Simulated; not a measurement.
# Is this MgNi5Se6 structure a true minimum?

It was reached by relaxing an invented guess, and it needn't be the stable form of this composition.

Theory: DFT PBE, scalar-relativistic, plane waves, PAW. Cutoff 420 eV; k points 10×10×4 on the computed 12-atom cell (Γ-centred); Gaussian smearing, width 0.10 eV; no spin polarisation.

The cell below (12 atoms, space group P-4m2 (No. 115)) is relaxed within its symmetry.

```
CELL_PARAMETERS angstrom
3.87049 0.00000 0.00000
0.00000 3.87049 0.00000
0.00000 0.00000 16.17445
ATOMIC_POSITIONS crystal
Mg 0.50000 0.50000 0.00000
Ni 0.00000 0.00000 0.81606
Ni 0.50000 0.50000 0.65780
Ni 0.00000 0.00000 0.50000
Ni 0.50000 0.50000 0.34220
Ni 0.00000 0.00000 0.18394
Se 0.50000 0.00000 0.57881
Se 0.00000 0.50000 0.42119
Se 0.50000 0.00000 0.26327
Se 0.00000 0.50000 0.10381
Se 0.50000 0.00000 0.89619
Se 0.00000 0.50000 0.73673
```

For the test it was strained at random (σ = 1.5 % a component), the atoms were moved at random (σ = 0.10 Å), and all was relaxed again on a coarse 6×6×2 mesh (in the run’s order of axes) with 0.20 eV smearing, with no symmetry imposed.

No Hubbard U is applied to the 3d shell of Ni. Trial moments died out on the coarse mesh, so the last step has no spin; another magnetic start might hold.

Problem. What happens?

Solution. It returns, within 1 meV/atom of the unmoved cell on that mesh and with the same symmetry when read at 0.1 Å (Pm at 0.01 Å, so small strains and shifts remain). So it is stable against the distortions that fit this cell and that this random move excites. Modes that don't fit the cell aren't tested.

Wall times with 12 atoms in the input, where recorded: PBE single point (2 runs), 8.2 to 18 s each; PBE cell relaxation (2 runs), 1.9 to 2.6 min each. They ran on 4 threads of Intel Xeon 6975P-C (Granite Rapids). Launch command: `dft run input.yaml --threads 4 --pin off --max-ram 8192MiB --backend cpu --events-out ev --progress --plain --runs-dir out`. This isn't a like-for-like benchmark. The hosts were shared, so the times are rough. The program was a development build.
